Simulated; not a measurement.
Relaxing chromium (diamond)

Method: DFT, LDA (PW92), plane waves (420 eV) with PAW, scalar-relativistic. (PAW data from PBE, frozen cores regenerated.)

k-point mesh 11×11×11, Fermi-Dirac smearing 0.05 eV, starting moments 1.50 ×2 μB. Cell and atoms relax.

Starting structure:

```yaml
crystal:
  lattice:
    - [0.00000, 2.52977, 2.52977]
    - [2.52977, 0.00000, 2.52977]
    - [2.52977, 2.52977, 0.00000]
  atoms:
    - { symbol: Cr, position: [0.12500, 0.12500, 0.12500] }
    - { symbol: Cr, position: [0.87500, 0.87500, 0.87500] }
```

Q: The pressure at the start is -7.9 GPa. By how much does the volume change?

A: From 16.19 to 15.05 Å³ per atom, -7.1 %. The final cell has a = 4.938 Å.

Q: How much energy does the relaxation gain?

A: 29.9 meV per atom.

Path of the relaxation (the plane waves are chosen anew near the end, which can shift the energy a little):

```json
{"step": "0", "E − E(final) (meV/atom)": "29.95", "V (Å³/atom)": "16.190", "P (GPa)": "-7.91", "max force (eV/Å)": "0.000"}
{"step": "1", "E − E(final) (meV/atom)": "6.62", "V (Å³/atom)": "15.575", "P (GPa)": "-4.00", "max force (eV/Å)": "0.000"}
{"step": "2", "E − E(final) (meV/atom)": "-0.28", "V (Å³/atom)": "14.994", "P (GPa)": "0.48", "max force (eV/Å)": "0.000"}
{"step": "3", "E − E(final) (meV/atom)": "-0.34", "V (Å³/atom)": "15.054", "P (GPa)": "-0.03", "max force (eV/Å)": "0.000"}
{"step": "4", "E − E(final) (meV/atom)": "0.00", "V (Å³/atom)": "15.054", "P (GPa)": "-0.05", "max force (eV/Å)": "0.000"}
{"step": "5", "E − E(final) (meV/atom)": "0.00", "V (Å³/atom)": "15.048", "P (GPa)": "0.00", "max force (eV/Å)": "0.000"}
{"step": "6", "E − E(final) (meV/atom)": "0.00", "V (Å³/atom)": "15.048", "P (GPa)": "0.00", "max force (eV/Å)": "0.000"}
```

Q: Which magnetic state does it end in?

A: non-magnetic.

Time and hardware: the run behind this (2 atoms in its input) took 12 s on 2 threads (processor not recorded). The program was a development build.
